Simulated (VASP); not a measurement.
Set up this calculation in VASP 6.6.1, as the native input.

```
Task                   : single point
Functional             : PBE
Potentials or basis    : VASP PAW PBE potentials, release 64 (Lu, Bi_d)
Cutoff                 : 520 eV
k mesh                 : 6 × 6 × 6
Occupations            : fermi-dirac, width 0.02 eV
Spin                   : no spin polarisation
Dipole correction      : no
Further INCAR settings : ALGO = Fast; EDIFF = 1e-07; NBANDS = 27
```

The structure of LuBi lies in POSCAR:

```
LuBi
1.0
    0.0000000000      3.6503622010      3.6503622010
    3.6503622010      0.0000000000      3.6503622010
    3.6503622010      3.6503622010      0.0000000000
Lu Bi
1 1
Direct
    0.0000000000      0.0000000000      0.0000000000
    0.2500000000      0.2500000000      0.2500000000
```

The cell was built by a generator and needn't be a form met in nature.

The cell isn't the ideal one: hydrostatic strain +5.4%.

One way to write it, as run:

INCAR

```
SYSTEM = LuBi
PREC = Accurate ; ENCUT = 520
EDIFF = 1E-7 ; ISMEAR = -1
SIGMA = 0.02 ; LREAL = .FALSE.
LASPH = .TRUE. ; NELM = 100
ALGO = Fast ; ISIF = 2
LWAVE = .FALSE. ; LCHARG = .FALSE.
GGA = PE ; NBANDS = 27
```

KPOINTS

```
regular mesh
0
G
  6 6 6
  0 0 0
```

Potentials or basis: VASP PAW PBE potentials, release 64 (Lu, Bi_d).

Command:

```console
$ cat potpaw_PBE.64/Lu/POTCAR potpaw_PBE.64/Bi_d/POTCAR > POTCAR
$ mpirun -np 1 vasp_std > vasp.out
```

It gave:

```yaml
Pressure: -3.5 GPa
Band_gap_on_the_k_mesh: 1.26 eV, indirect (least direct gap 1.47 eV)
```

Caveat: spin-orbit coupling is left out, which as a rule narrows the gap of such compounds by several tenths of an eV.

Wall time 3.8 min on 1 thread of AMD EPYC 7R43 64-Core Processor (Zen 3), on a shared host, peak memory 0.24 GiB.
